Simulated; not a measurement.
Theory: DFT PBE, scalar-relativistic, plane waves, PAW. All cells share a 420 eV cutoff and Γ-centred k meshes spaced at most about 0.3 Å⁻¹ (about 0.25 or finer for metals, 2π included). No spin polarisation.

All energies are static (0 K, no zero-point motion).

Task: Order these relaxed structures of AlH5 by energy, lowest first, with the energy over the lowest of them.
1.

```cif
data_structure
_symmetry_space_group_name_H-M 'F-43m'
_symmetry_Int_Tables_number 216
_cell_length_a 4.9306
_cell_length_b 4.9306
_cell_length_c 4.9306
_cell_angle_alpha 90.000
_cell_angle_beta 90.000
_cell_angle_gamma 90.000
_cell_volume 119.86
loop_
_atom_site_label
_atom_site_type_symbol
_atom_site_symmetry_multiplicity
_atom_site_Wyckoff_symbol
_atom_site_fract_x
_atom_site_fract_y
_atom_site_fract_z
_atom_site_occupancy
Al1 Al 4 a 0.00000 0.00000 0.00000 1
H1 H 16 e 0.12094 0.37906 0.87906 1
H2 H 4 c 0.25000 0.25000 0.25000 1
```

2.

```cif
data_structure
_symmetry_space_group_name_H-M 'Immm'
_symmetry_Int_Tables_number 71
_cell_length_a 3.6778
_cell_length_b 4.8196
_cell_length_c 6.6829
_cell_angle_alpha 90.000
_cell_angle_beta 90.000
_cell_angle_gamma 90.000
_cell_volume 118.46
loop_
_atom_site_label
_atom_site_type_symbol
_atom_site_symmetry_multiplicity
_atom_site_Wyckoff_symbol
_atom_site_fract_x
_atom_site_fract_y
_atom_site_fract_z
_atom_site_occupancy
Al1 Al 2 a 0.00000 0.00000 0.00000 1
H1 H 8 m 0.10813 0.50000 0.82597 1
H2 H 2 b 0.50000 0.00000 0.00000 1
```

Result: 2 (0 meV/atom), 1 (405 meV/atom). Forms: cell 2 Immm; cell 1 F-43m. Counting H atoms around Al (those within 1.25 times the shortest such distance or 1.15 times the sum of covalent radii): cell 2 has Al 2; cell 1 has Al 16. Cell 2 holds H–H pairs as short as in free H₂ molecules (shortest 0.80 Å); in cell 1 the shortest H–H distance is 1.69 Å. Both come from invented guesses. The lowest form computed isn't among them: it has space group P-1 (No. 2), 7.2 Å³/atom and lies 0.38 eV/atom below the best shown. Even the lowest of the cells shown lies +0.45 eV/atom against the elements.

No dispersion correction is applied, so the spacing and binding between layers, chains or molecules are poorly described (Immm), and this can change margins and order among such cells. With hydrogen, zero-point motion can shift such differences by 10 meV/atom or more. Cells relaxed within their symmetry can be saddle points. Some candidate types were left out of the draw beforehand, so a known form may be missing.
